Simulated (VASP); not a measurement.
# LuN in VASP: one cell, several levels of theory

LuN (rocksalt), under +2.9 % equal strain in all directions is computed at one geometry. Runs: PBE, r2SCAN.

Program: VASP 6.6.1. PAW datasets, plane waves. The values are computed, spin-unpolarised, and not measurements.

### 1 The cell

The cell comes from an earlier relaxation with r2SCAN in another program.

The symmetry is Fm-3m (No. 225, cubic); a = 4.877 Å in the conventional setting, 14.50 Å³ an atom. Near Lu stand 6 N at 2.44 Å; near N stand 6 Lu at 2.44 Å.

Structure file:

```xyz
2
Lattice="0.0000 2.4383 2.4383 2.4383 0.0000 2.4383 2.4383 2.4383 0.0000" Properties=species:S:1:pos:R:3 pbc="T T T"
Lu    0.0000    0.0000    0.0000
N     2.4383    2.4383    2.4383
```

### 2 PBE at this geometry

INCAR reads:

```
ENCUT = 520.000000
SIGMA = 0.020000
EDIFF = 1.00e-07
GGA = PE
PREC = Accurate
IBRION = -1
ISIF = 2
ISMEAR = -1
NBANDS = 14
NELM = 120
NSW = 0
LASPH = .TRUE.
LCHARG = .FALSE.
LWAVE = .FALSE.
LREAL = .FALSE.
```

KPOINTS reads:

```
KPOINTS created by Atomic Simulation Environment
0
Gamma
10 10 10
0 0 0
```

KPOINTS_OPT reads:

```
special points
6
Reciprocal
0.0000000000 0.0000000000 0.0000000000 1
0.5000000000 0.0000000000 0.5000000000 1
0.6250000000 0.2500000000 0.6250000000 1
0.3750000000 0.3750000000 0.7500000000 1
0.5000000000 0.5000000000 0.5000000000 1
0.5000000000 0.2500000000 0.7500000000 1
```

POSCAR reads:

```
Lu N
 1.0000000000000000
     0.0000000000000000    2.4383153532000001    2.4383153532000001
     2.4383153532000001    0.0000000000000000    2.4383153532000001
     2.4383153532000001    2.4383153532000001    0.0000000000000000
 Lu  N
   1   1
Cartesian
  0.0000000000000000  0.0000000000000000  0.0000000000000000
  2.4383153532000001  2.4383153532000001  2.4383153532000001
```

Potentials: the recommended PBE PAW datasets, 14 valence electrons in the neutral cell.

Run with:

```sh
$ mpirun -np 1 vasp_std
```

Standard output, without the iteration lines:

```text
POSCAR found type information on POSCAR LuN
 POSCAR found :  2 types and       2 ions
 LDA part: xc-table for (Slater+PW92), standard interpolation
 POSCAR, INCAR and KPOINTS ok, starting setup
 FFT: planning ... GRIDC
 FFT: planning ... GRID_SOFT
 FFT: planning ... GRID
 WAVECAR not read
 entering main loop
 Start KPOINTS_OPT (optional k-point list driver)
k-point batch [1-6\6]
```

OSZICAR:

```text
N       E                     dE             d eps       ncg     rms          rms(c)
DAV:   1     0.417586447536E+02    0.41759E+02   -0.66351E+03  1972   0.115E+03
DAV:   2    -0.162801165895E+02   -0.58039E+02   -0.53713E+02  2226   0.434E+02
DAV:   3    -0.187154886679E+02   -0.24354E+01   -0.24234E+01  1884   0.690E+01
DAV:   4    -0.187270741226E+02   -0.11585E-01   -0.11581E-01  1876   0.301E+00
DAV:   5    -0.187271978369E+02   -0.12371E-03   -0.12371E-03  1800   0.241E-01    0.235E+01
DAV:   6    -0.165712092888E+02    0.21560E+01   -0.99805E+00  2116   0.302E+01    0.209E+01
DAV:   7    -0.164687437115E+02    0.10247E+00   -0.63735E-01  1984   0.831E+00    0.138E+01
DAV:   8    -0.164700067530E+02   -0.12630E-02   -0.80437E-02  1996   0.424E+00    0.325E+00
DAV:   9    -0.164675251473E+02    0.24816E-02   -0.43595E-03  2052   0.812E-01    0.274E-01
DAV:  10    -0.164676242097E+02   -0.99062E-04   -0.44393E-04  2092   0.276E-01    0.786E-02
DAV:  11    -0.164676212767E+02    0.29330E-05   -0.19043E-05  1724   0.466E-02    0.273E-02
DAV:  12    -0.164676215398E+02   -0.26309E-06   -0.53611E-06  2026   0.291E-02    0.916E-03
DAV:  13    -0.164676215991E+02   -0.59335E-07   -0.15904E-07  1184   0.461E-03
   1 F= -.16467622E+02 E0= -.16467622E+02  d E =-.116380E-06
       N       E                     dE             ncg
DAV:   1     0.392590749275E+03   -0.35070E+04      240
DAV:   2     0.572310940072E+02   -0.33536E+03      276
DAV:   3     0.413709254321E+02   -0.15860E+02      228
DAV:   4     0.412869581796E+02   -0.83967E-01      272
DAV:   5     0.412865879705E+02   -0.37021E-03      216
DAV:   6     0.412865714293E+02   -0.16541E-04      256
DAV:   7     0.412865713378E+02   -0.91541E-07      172
```

The lines after F= are the extra pass for the points of KPOINTS_OPT, at fixed density; their E is not a total energy.

From OUTCAR:

```text
k-points           NKPTS =     47   k-points in BZ     NKDIM =     47   number of bands    NBANDS=     14

   NELECT =      14.0000    total number of electrons

   dimension x,y,z NGX =    28 NGY =   28 NGZ =   28
   dimension x,y,z NGXF=    56 NGYF=   56 NGZF=   56

  energy-cutoff  :      520.00
  volume of cell :       28.99
      direct lattice vectors                 reciprocal lattice vectors
     0.000000000  2.438315353  2.438315353    -0.205059612  0.205059612  0.205059612
     2.438315353  0.000000000  2.438315353     0.205059612 -0.205059612  0.205059612
     2.438315353  2.438315353  0.000000000     0.205059612  0.205059612 -0.205059612

 k-points in reciprocal lattice and weights: KPOINTS created by Atomic Simulation Env
   0.00000000  0.00000000  0.00000000       0.001
   0.10000000  0.00000000  0.00000000       0.008
   0.20000000  0.00000000  0.00000000       0.008
   0.30000000  0.00000000  0.00000000       0.008
   0.40000000  0.00000000  0.00000000       0.008
   0.50000000  0.00000000  0.00000000       0.004
   0.10000000  0.10000000  0.00000000       0.006
   0.20000000  0.10000000  0.00000000       0.024
[... 39 more k-points ...]

 E-fermi :   3.6176

 k-point     1 :       0.0000    0.0000    0.0000
  band No.  band energies     occupation
      1     -21.5479      2.00000
      2     -21.5479      2.00000
      3     -21.5479      2.00000
      4      -9.9859      2.00000
      5       3.4169      1.99991
      6       3.4169      1.99991
      7       3.4169      1.99991
      8       6.4763      0.00000
      9       6.8754      0.00000
     10       6.8754      0.00000
     11       6.8754      0.00000
     12       8.9546      0.00000
     13       8.9546      0.00000
     14      14.9693      0.00000

 k-point     2 :       0.1000    0.0000    0.0000
  band No.  band energies     occupation
      1     -21.6145      2.00000
      2     -21.5536      2.00000
      3     -21.5536      2.00000
      4      -9.8289      2.00000
      5       2.6482      2.00000
      6       3.0932      2.00000
      7       3.0932      2.00000
      8       6.8000      0.00000
      9       7.1301      0.00000
     10       7.1301      0.00000
     11       7.3258      0.00000
     12       9.4468      0.00000
     13       9.4468      0.00000
     14      15.6410      0.00000

 k-point     3 :       0.2000    0.0000    0.0000
  band No.  band energies     occupation
      1     -21.7833      2.00000
      2     -21.5685      2.00000
      3     -21.5685      2.00000
      4      -9.4084      2.00000
      5       1.2841      2.00000
      6       2.4256      2.00000
      7       2.4256      2.00000
      8       6.9868      0.00000
      9       7.8089      0.00000
     10       7.8089      0.00000
     11       8.6824      0.00000
     12      10.6450      0.00000
     13      10.6450      0.00000
     14      17.2189      0.00000

 k-point     4 :       0.3000    0.0000    0.0000
  band No.  band energies     occupation
      1     -21.9821      2.00000
      2     -21.5867      2.00000
      3     -21.5867      2.00000
      4      -8.8613      2.00000
      5       0.0114      2.00000
      6       1.7930      2.00000
      7       1.7930      2.00000
      8       7.5144      0.00000
      9       8.7798      0.00000
     10       8.7798      0.00000
     11       9.9176      0.00000
     12      12.0973      0.00000
     13      12.0973      0.00000
     14      17.6213      0.00000

 k-point     5 :       0.4000    0.0000    0.0000
  band No.  band energies     occupation
      1     -22.1359      2.00000
      2     -21.6014      2.00000
      3     -21.6014      2.00000
      4      -8.3824      2.00000
      5      -0.8982      2.00000
      6       1.3695      2.00000
      7       1.3695      2.00000
      8       8.4438      0.00000
      9       9.7798      0.00000
     10       9.7798      0.00000
     11      10.3728      0.00000
     12      13.4476      0.00000
     13      13.4476      0.00000
     14      16.4534      0.00000

[... the tables of k-points 6 to 47 left out ...]

  Total       -2.1332498     -2.1332498     -2.1332498     -0.0000000      0.0000000      0.0000000
  in kB     -117.8834052   -117.8834052   -117.8834052     -0.0000000      0.0000000      0.0000000
  external PRESSURE =    -117.8834052 kB  Pullay stress =       0.0000000 kB

 POSITION                                       TOTAL-FORCE (eV/Angst)
 -----------------------------------------------------------------------------------
      0.00000      0.00000      0.00000         0.000000     -0.000000     -0.000000
      2.43832      2.43832      2.43832         0.000000      0.000000      0.000000
 -----------------------------------------------------------------------------------
    total drift:                                0.000000      0.000000      0.000000

  FREE ENERGIE OF THE ION-ELECTRON SYSTEM (eV)
  ---------------------------------------------------
  free  energy   TOTEN  =       -16.4676215991 eV

  energy  without entropy=      -16.4676214827  energy(sigma->0) =      -16.46762154
```

Wall time 11 s (1 MPI rank of Intel Xeon 6975P-C, shared host); peak memory 0.17 GiB.

The levels at the points of KPOINTS_OPT are read from vasprun.xml.

Near the gap, in eV above the top of the last filled band v; c is the band after it:

| point | v−1 | v | c | c+1 |
| --- | --- | --- | --- | --- |
| Γ | 0.00 | 0.00 | 3.06 | 3.46 |
| X | -0.60 | -0.60 | 0.40 | 7.12 |
| U | -2.07 | -1.40 | 2.66 | 6.62 |
| K | -2.07 | -1.40 | 2.66 | 6.62 |
| L | -2.19 | -2.19 | 5.96 | 6.46 |
| W | -1.94 | -1.94 | 4.30 | 4.30 |

Gap with PBE: 0.40 eV, valence top at Γ, conduction bottom at (0.50, 0.50, 0.00). Least direct gap: 1.00 eV. The pressure is -11.79 GPa; the forces vanish within 0.01 eV/Å.

### 3 r2SCAN at this geometry

INCAR, as its differences from that of step 2:

```diff
@@ -3,3 +3,4 @@
 EDIFF = 1.00e-07
-GGA = PE
+ALGO = Normal
+METAGGA = R2SCAN
 PREC = Accurate
```

KPOINTS is that of step 2.

KPOINTS_OPT is that of step 2.

POSCAR is that of step 2.

Run with:

```sh
$ mpirun -np 1 vasp_std
```

Printed to the terminal (iteration lines stand in OSZICAR):

```text
POSCAR found type information on POSCAR LuN
 POSCAR found :  2 types and       2 ions
 -----------------------------------------------------------------------------
|                                                                             |
|                                                                             |
|     You enforced a specific xc type in the INCAR file but a different       |
|     I HOPE YOU KNOW WHAT YOU ARE DOING!                                     |
|                                                                             |
 -----------------------------------------------------------------------------

 LDA part: xc-table for (None), standard interpolation
 POSCAR, INCAR and KPOINTS ok, starting setup
 FFT: planning ... GRIDC
 FFT: planning ... GRID_SOFT
 FFT: planning ... GRID
 WAVECAR not read
 entering main loop
 Start KPOINTS_OPT (optional k-point list driver)
k-point batch [1-6\6]
```

OSZICAR:

```text
N       E                     dE             d eps       ncg     rms          rms(c)
DAV:   1     0.824294440634E+01    0.82429E+01   -0.67338E+03  1818   0.119E+03
DAV:   2    -0.529976706789E+02   -0.61241E+02   -0.55879E+02  2180   0.422E+02
DAV:   3    -0.561976835700E+02   -0.32000E+01   -0.31717E+01  1908   0.870E+01
DAV:   4    -0.562185220893E+02   -0.20839E-01   -0.20824E-01  1908   0.399E+00
DAV:   5    -0.562186763610E+02   -0.15427E-03   -0.15427E-03  1772   0.279E-01    0.266E+01
DAV:   6    -0.513578385573E+02    0.48608E+01   -0.66674E+00  2102   0.341E+01    0.203E+01
DAV:   7    -0.514938586026E+02   -0.13602E+00   -0.35068E-01  1886   0.535E+00    0.122E+01
DAV:   8    -0.515069027509E+02   -0.13044E-01   -0.58358E-02  1994   0.506E+00    0.169E+00
DAV:   9    -0.515042365691E+02    0.26662E-02   -0.87415E-03  2246   0.631E-01    0.649E-01
DAV:  10    -0.515045842437E+02   -0.34767E-03   -0.16471E-03  2024   0.452E-01    0.477E-02
DAV:  11    -0.515045665836E+02    0.17660E-04   -0.11351E-04  2042   0.123E-01    0.255E-02
DAV:  12    -0.515045927106E+02   -0.26127E-04   -0.12756E-05  1924   0.309E-02    0.778E-03
DAV:  13    -0.515045888757E+02    0.38348E-05   -0.31384E-07  1862   0.557E-03    0.113E-03
DAV:  14    -0.515045902412E+02   -0.13655E-05   -0.34444E-08   980   0.343E-03    0.147E-03
DAV:  15    -0.515045897740E+02    0.46726E-06   -0.10269E-08   700   0.212E-03    0.269E-04
DAV:  16    -0.515045898642E+02   -0.90199E-07   -0.46312E-09   700   0.190E-03
   1 F= -.51504590E+02 E0= -.51504590E+02  d E =-.803391E-11
       N       E                     dE             ncg
DAV:   1     0.334150829986E+03   -0.35654E+04      234
DAV:   2    -0.552050392343E+01   -0.33967E+03      270
DAV:   3    -0.221875285888E+02   -0.16667E+02      240
DAV:   4    -0.222894304715E+02   -0.10190E+00      264
DAV:   5    -0.222904096187E+02   -0.97915E-03      216
DAV:   6    -0.222904336074E+02   -0.23989E-04      248
DAV:   7    -0.222904338078E+02   -0.20044E-06      214
DAV:   8    -0.222904338088E+02   -0.10167E-08      170
```

OUTCAR, selected sections:

```text
k-points           NKPTS =     47   k-points in BZ     NKDIM =     47   number of bands    NBANDS=     14

   NELECT =      14.0000    total number of electrons

   dimension x,y,z NGX =    28 NGY =   28 NGZ =   28
   dimension x,y,z NGXF=    56 NGYF=   56 NGZF=   56

  energy-cutoff  :      520.00
  volume of cell :       28.99
      direct lattice vectors                 reciprocal lattice vectors
     0.000000000  2.438315353  2.438315353    -0.205059612  0.205059612  0.205059612
     2.438315353  0.000000000  2.438315353     0.205059612 -0.205059612  0.205059612
     2.438315353  2.438315353  0.000000000     0.205059612  0.205059612 -0.205059612

 k-points in reciprocal lattice and weights: KPOINTS created by Atomic Simulation Env
   0.00000000  0.00000000  0.00000000       0.001
   0.10000000  0.00000000  0.00000000       0.008
   0.20000000  0.00000000  0.00000000       0.008
   0.30000000  0.00000000  0.00000000       0.008
   0.40000000  0.00000000  0.00000000       0.008
   0.50000000  0.00000000  0.00000000       0.004
   0.10000000  0.10000000  0.00000000       0.006
   0.20000000  0.10000000  0.00000000       0.024
[... 39 more k-points ...]

 E-fermi :   3.6222

 k-point     1 :       0.0000    0.0000    0.0000
  band No.  band energies     occupation
      1     -22.7421      2.00000
      2     -22.7421      2.00000
      3     -22.7421      2.00000
      4     -10.9628      2.00000
      5       3.2159      2.00000
      6       3.2159      2.00000
      7       3.2159      2.00000
      8       6.9621      0.00000
      9       7.0904      0.00000
     10       7.0904      0.00000
     11       7.0904      0.00000
     12       9.1590      0.00000
     13       9.1590      0.00000
     14      15.7528      0.00000

 k-point     2 :       0.1000    0.0000    0.0000
  band No.  band energies     occupation
      1     -22.8078      2.00000
      2     -22.7474      2.00000
      3     -22.7473      2.00000
      4     -10.8082      2.00000
      5       2.4770      2.00000
      6       2.8873      2.00000
      7       2.8873      2.00000
      8       7.0889      0.00000
      9       7.3495      0.00000
     10       7.3495      0.00000
     11       7.7318      0.00000
     12       9.6657      0.00000
     13       9.6658      0.00000
     14      16.4163      0.00000

 k-point     3 :       0.2000    0.0000    0.0000
  band No.  band energies     occupation
      1     -22.9746      2.00000
      2     -22.7611      2.00000
      3     -22.7611      2.00000
      4     -10.3945      2.00000
      5       1.1081      2.00000
      6       2.2032      2.00000
      7       2.2032      2.00000
      8       7.2753      0.00000
      9       8.0417      0.00000
     10       8.0417      0.00000
     11       9.1466      0.00000
     12      10.9069      0.00000
     13      10.9069      0.00000
     14      17.9457      0.00000

 k-point     4 :       0.3000    0.0000    0.0000
  band No.  band energies     occupation
      1     -23.1713      2.00000
      2     -22.7780      2.00000
      3     -22.7780      2.00000
      4      -9.8583      2.00000
      5      -0.1844      2.00000
      6       1.5504      2.00000
      7       1.5504      2.00000
      8       7.8221      0.00000
      9       9.0308      0.00000
     10       9.0308      0.00000
     11      10.4256      0.00000
     12      12.4165      0.00000
     13      12.4166      0.00000
     14      18.2241      0.00000

 k-point     5 :       0.4000    0.0000    0.0000
  band No.  band energies     occupation
      1     -23.3236      2.00000
      2     -22.7915      2.00000
      3     -22.7915      2.00000
      4      -9.3927      2.00000
      5      -1.1050      2.00000
      6       1.1118      2.00000
      7       1.1118      2.00000
      8       8.7754      0.00000
      9      10.0472      0.00000
     10      10.0472      0.00000
     11      10.8464      0.00000
     12      13.8111      0.00000
     13      13.8111      0.00000
     14      17.1730      0.00000

[... the tables of k-points 6 to 47 left out ...]

  Total       -2.7401720     -2.7401720     -2.7401720      0.0000000      0.0000000     -0.0000000
  in kB     -151.4219344   -151.4219344   -151.4219344      0.0000000      0.0000000     -0.0000000
  external PRESSURE =    -151.4219344 kB  Pullay stress =       0.0000000 kB

 POSITION                                       TOTAL-FORCE (eV/Angst)
 -----------------------------------------------------------------------------------
      0.00000      0.00000      0.00000         0.000000      0.000000     -0.000000
      2.43832      2.43832      2.43832         0.000000      0.000000      0.000000
 -----------------------------------------------------------------------------------
    total drift:                                0.000000      0.000000      0.000000

  FREE ENERGIE OF THE ION-ELECTRON SYSTEM (eV)
  ---------------------------------------------------
  free  energy   TOTEN  =       -51.5045898642 eV

  energy  without entropy=      -51.5045898642  energy(sigma->0) =      -51.50458986
```

Wall time 50 s (1 MPI rank of Intel Xeon 6975P-C, shared host); peak memory 0.18 GiB.

The levels at the points of KPOINTS_OPT are read from vasprun.xml.

Near the gap, in eV above the top of the last filled band v; c is the band after it:

| point | v−1 | v | c | c+1 |
| --- | --- | --- | --- | --- |
| Γ | 0.00 | 0.00 | 3.75 | 3.87 |
| X | -0.64 | -0.64 | 0.81 | 7.75 |
| U | -2.14 | -1.46 | 3.09 | 7.17 |
| K | -2.14 | -1.46 | 3.09 | 7.17 |
| L | -2.26 | -2.26 | 6.51 | 7.09 |
| W | -1.98 | -1.98 | 4.77 | 4.77 |

Gap with r2SCAN: 0.81 eV, valence top at Γ, conduction bottom at X. Least direct gap: 1.45 eV. Pressure: -15.14 GPa; the forces vanish within 0.01 eV/Å.

### 4 Summary

```
 level  gap (eV)  pressure (GPa)
   PBE      0.40          -11.79
r2SCAN      0.81          -15.14
```

The gap runs from 0.40 eV (PBE) to 0.81 eV (r2SCAN). Spin-orbit coupling is left out, though the cell holds Lu (Z = 71); in an element this heavy it can shift bands and gaps by tenths of an eV. At this one volume the pressure spans -15.1 GPa (r2SCAN) to -11.8 GPa (PBE): PBE wants the largest cell and r2SCAN the smallest.
